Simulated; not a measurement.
Guessed and relaxed cells of CaF

Recipe of this trial structure of CaF: species swapped into a sheet modelled on a layer of CuP, with F on the Cu sites and Ca on the P sites. Its size is a rough estimate.

The sheet is periodic along a and b; c holds vacuum. Symmetry isn't written into the files.

start.cif

```cif
data_structure
_symmetry_space_group_name_H-M 'P 1'
_symmetry_Int_Tables_number 1
_cell_length_a 3.9435
_cell_length_b 3.9435
_cell_length_c 15.0000
_cell_angle_alpha 90.000
_cell_angle_beta 90.000
_cell_angle_gamma 120.000
_cell_volume 202.01
loop_
_atom_site_label
_atom_site_type_symbol
_atom_site_fract_x
_atom_site_fract_y
_atom_site_fract_z
_atom_site_occupancy
Ca1 Ca 0.66667 0.33333 0.50276 1
F1 F 0.00000 0.00000 0.49724 1
```

Method: DFT PBE, scalar-relativistic, plane waves, PAW. Cutoff 420 eV, Gaussian smearing, Γ-centred meshes. In-plane cell and atoms relax first on a coarse mesh and then on a finer one. In metals the finer mesh still leaves noise of several meV/atom or more. The steps can't lower the symmetry of their start. No spin polarisation.

end.cif

```cif
data_structure
_symmetry_space_group_name_H-M 'P 1'
_symmetry_Int_Tables_number 1
_cell_length_a 3.7250
_cell_length_b 3.7250
_cell_length_c 25.5277
_cell_angle_alpha 90.000
_cell_angle_beta 90.000
_cell_angle_gamma 120.000
_cell_volume 306.75
loop_
_atom_site_label
_atom_site_type_symbol
_atom_site_fract_x
_atom_site_fract_y
_atom_site_fract_z
_atom_site_occupancy
Ca1 Ca 0.66667 0.33333 0.31075 1
F1 F 0.00000 0.00000 0.27684 1
```

The symmetry stays p3m1 (No. 69). The area per atom shrinks by 10.8 %, from 6.7 to 6.0 Å². The shortest distance goes from 2.28 Å (Ca–F) to 2.32 Å (Ca–F). The program sets the height of the box itself, so the height of the cell differs between start and end.

```yaml
Layer_group: p3m1 (No. 69)
In-plane_cell: a = 3.725 Å, b = 3.725 Å, γ = 120.0°
Area_per_atom: 6.01 Å²
Thickness_between_the_outermost_nuclei: 0.87 Å
Energy_over_the_elements: −2.44 eV/atom
Gap_on_the_18×18×1_mesh_of_the_2-atom_cell: 0 eV (a metal)
```

Energies over the elements count from the elements' standard structures at the same level (F₂ as a molecule), with no fitted energy shifts. A negative formation energy is needed for stability but isn't enough: competing phases decide.

The last run used Gaussian smearing of 0.10 eV. An odd number of electrons in the primitive cell allows no gap without spin; a larger cell or a magnetic state could open one. A structure relaxed within its symmetry needn't be a true minimum. In all, the 4 runs took 3.2 min on 1 thread of Arm Neoverse V1, with other jobs on the host.
